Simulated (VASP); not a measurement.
AlGaN2, 16 atoms in the cell. Symmetry: Pna2_1, No. 33, orthorhombic system. The conventional cell has a = 5.493 Å, b = 6.339 Å, c = 5.142 Å, α = 90.00°, β = 90.00°, γ = 90.00°. Around Al (site symmetry 1) lie 4 N at 1.90 to 1.91 Å. Ga (site symmetry 1) is surrounded by 4 N at 1.97 to 1.98 Å. N (site symmetry 1) has 2 Al at 1.90 Å and 2 Ga at 1.97 to 1.98 Å as nearest neighbours. N (site symmetry 1) is surrounded by 2 Al at 1.90 to 1.91 Å and 2 Ga at 1.97 Å. The cell was built by a generator and needn't be a form met in nature.

- Program: VASP 6.6.1
- Task: density of states
- Functional: PBE
- Potentials or basis: VASP PAW PBE potentials, release 64 (Al, Ga_d, N)
- Cutoff: 520 eV
- k mesh: 6 × 4 × 6
- Occupations: gaussian, width 0.03 eV
- Spin: no spin polarisation
- k mesh for the DOS: 9 × 6 × 9
- Occupations for the DOS: tetrahedron
- Further INCAR settings: ALGO = Fast; EDIFF = 1e-07; NBANDS = 66

Potentials or basis: VASP PAW PBE potentials, release 64 (Al, Ga_d, N).

Command:

```bash
$ cat potpaw_PBE.64/Al/POTCAR potpaw_PBE.64/Ga_d/POTCAR potpaw_PBE.64/N/POTCAR > POTCAR
$ cp INCAR.step1 INCAR
$ cp KPOINTS.step1 KPOINTS
$ mpirun -np 8 vasp_std > vasp.out
$ cp INCAR.step2 INCAR
$ cp KPOINTS.step2 KPOINTS
$ mpirun -np 8 vasp_std > vasp.out
```

Hardware: 8 MPI ranks on Intel(R) Xeon(R) Platinum 8488C (Sapphire Rapids), with other jobs on the host.

Q: Estimate the wall time of this run.

A: It took 7.5 min on 8 MPI ranks on Intel(R) Xeon(R) Platinum 8488C (Sapphire Rapids) (shared host), peak memory 0.87 GiB a rank. Counts: scf iterations 17, k points 100.
